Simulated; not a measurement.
## Strain and the gap of PbI₂ (CdI2 type)

PbI₂ (CdI2 type), relaxed with r2SCAN+rVV10. Space group P-3m1 (No. 164), trigonal; conventional cell a = 4.564 Å, c = 7.048 Å, 42.38 Å³ an atom. Pb has 6 I at 3.24 Å; I has 3 Pb at 3.24 Å.

The axes x, y and z are those of this cell:
```
CELL_PARAMETERS angstrom
4.56408 0.00000 0.00000
-2.28204 3.95261 0.00000
0.00000 0.00000 7.04751
ATOMIC_POSITIONS crystal
Pb 0.00000 0.00000 0.00000
I 0.33333 0.66667 0.26671
I 0.66667 0.33333 0.73329
```

Unstrained: The PBE gap is direct at A: 2.231 eV. The r2SCAN gap is direct at A: 2.626 eV. The HSE06 gap is direct at A: 2.934 eV. Meshes: PBE 6×6×4, r2SCAN 6×6×4, HSE06 6×6×4. Strains are changes of length per length, and xy shears are angles. After each strain the atoms were relaxed again with r2SCAN+rVV10 within the symmetry that the strain leaves, so tilts or polar shifts that break it weren't tested; points keep the names that they have in the unstrained zone. Spin-unpolarised throughout; all numbers are computed.

Changes of the least gap in eV (an overlap counts as a negative gap):
```json
{"strain": "uniaxial -1.0 % along x", "volume change (%)": "-1.0", "space group": "C2/m", "PBE": "-0.011", "r2SCAN": "-0.009", "HSE06": "–"}
{"strain": "xy shear, engineering strain (angle) -5.0 %", "volume change (%)": "-0.1", "space group": "P-1", "PBE": "-0.038", "r2SCAN": "-0.046", "HSE06": "–"}
{"strain": "uniaxial +4.0 % along z", "volume change (%)": "+4.0", "space group": "P-3m1", "PBE": "+0.130", "r2SCAN": "+0.136", "HSE06": "–"}
{"strain": "isotropic +3.0 % on every length", "volume change (%)": "+9.3", "space group": "P-3m1", "PBE": "+0.052", "r2SCAN": "+0.044", "HSE06": "–"}
{"strain": "isotropic +1.0 % on every length", "volume change (%)": "+3.0", "space group": "P-3m1", "PBE": "+0.049", "r2SCAN": "+0.047", "HSE06": "–"}
```

Uniaxial -1.0 % along x, other directions held. r2SCAN: the gap goes from 2.626 to 2.617 eV (-0.009 eV). Stress change with PBE, compression positive: xx +0.29, yy +0.10, zz +0.11, yz -0.04 GPa.

Xy shear, engineering strain (angle) -5.0 %. r2SCAN: the gap goes from 2.626 to 2.580 eV (-0.046 eV). Stress change with PBE, compression positive: xx +0.02, yy +0.05, zz +0.05, xy +0.44, xz -0.16 GPa.

Uniaxial +4.0 % along z, other directions held. r2SCAN: the gap goes from 2.626 to 2.762 eV (+0.136 eV). Stress change with PBE, compression positive: xx -0.31, yy -0.31, zz -0.57 GPa.

Isotropic +3.0 % on every length. r2SCAN: the gap goes from 2.626 to 2.670 eV (+0.044 eV); it turns from direct (A) to indirect (H → A). Stress change with PBE, compression positive: xx -1.16, yy -1.16, zz -0.78 GPa.

Isotropic +1.0 % on every length. r2SCAN: the gap goes from 2.626 to 2.673 eV (+0.047 eV). Stress change with PBE, compression positive: xx -0.45, yy -0.45, zz -0.34 GPa. For r2SCAN, dE_g/d ln V = 1.6 eV over this step.

Spin-orbit coupling is left out; in compounds of Pb, Bi, Tl or Hg it can lower a gap by up to about 1 eV, split its edges or invert the bands.

Wall-clock times with 3 atoms in the input: PBE single point (6 runs), 6.1 to 16 s each; r2SCAN single point (6 runs), 13 to 39 s each; HSE06 single point, 7.6 min. They ran on 2 threads of Arm Neoverse N1. Launch command: `dft run input.yaml --threads 2 --pin off --max-ram 2211MiB --backend cpu --events-out ev --progress --plain --runs-dir out`. This isn't a like-for-like benchmark. The hosts were shared, so the times are rough. The program was a development build.
